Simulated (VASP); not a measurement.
A run of VASP 6.6.1 is set up as follows.

The input POSCAR:

```
Mg2Ge
1.0
    0.0000000000      3.2827323059      3.2827323059
    3.2827323059      0.0000000000      3.2827323059
    3.2827323059      3.2827323059      0.0000000000
Ge Mg
1 2
Direct
    0.0000000000      0.0000000000      0.0000000000
    0.2500000000      0.2500000000      0.2500000000
    0.7500000000      0.7500000000      0.7500000000
```

The input INCAR.step1:

```
SYSTEM = Mg2Ge
PREC     = Accurate       ! precision mode
ENCUT    = 520            ! plane-wave cutoff, eV
ISMEAR   = 0              ! smearing method
SIGMA    = 0.01           ! smearing width, eV
LREAL    = .False.        ! projectors in reciprocal space
LASPH    = .True.         ! aspherical terms in the spheres
NELM     = 80             ! most SCF steps
NBANDS   = 16             ! bands
GGA      = PE             ! functional
ALGO     = Normal         ! electronic algorithm
EDIFF    = 1E-4           ! SCF threshold, eV
LWAVE    = .True.         ! write WAVECAR
LCHARG   = .False.        ! write CHGCAR
```

INCAR.step2

```
SYSTEM = Mg2Ge
PREC     = Accurate       ! precision mode
ENCUT    = 520            ! plane-wave cutoff, eV
EDIFF    = 1E-7           ! SCF threshold, eV
ISMEAR   = 0              ! smearing method
SIGMA    = 0.01           ! smearing width, eV
LREAL    = .False.        ! projectors in reciprocal space
LASPH    = .True.         ! aspherical terms in the spheres
NELM     = 80             ! most SCF steps
ALGO     = Normal         ! electronic algorithm
ISIF     = 2              ! what is computed and relaxed
LWAVE    = .False.        ! write WAVECAR
LCHARG   = .False.        ! write CHGCAR
METAGGA  = R2SCAN         ! meta-GGA
LMIXTAU  = .True.       
NBANDS   = 16             ! bands
ISTART   = 1
```

File KPOINTS:

```
Automatic mesh
0
Gamma
  8 8 8
  0 0 0
```

Potentials or basis: VASP PAW PBE potentials, release 64 (Ge_d, Mg).

Run with:

```bash
$ cat potpaw_PBE.64/Ge_d/POTCAR potpaw_PBE.64/Mg/POTCAR > POTCAR
$ cp INCAR.step1 INCAR
$ mpirun -np 1 vasp_std > vasp.out
$ cp INCAR.step2 INCAR
$ mpirun -np 1 vasp_std > vasp.out
```

(1) What does it give for the band gap on the k mesh?

(2) Estimate the pressure.

## Answers

(1) 0.50 eV, indirect (least direct gap 1.11 eV).

(2) -4.5 GPa.

Caveat: the PAW data sets were made with another functional, which shifts forces and pressure a little.

The r2SCAN single point behind this (3 atoms in its input) took 97 s of wall time on one MPI rank of Intel Xeon Platinum 8488C (Sapphire Rapids). The host was shared with other jobs, which can slow a run.
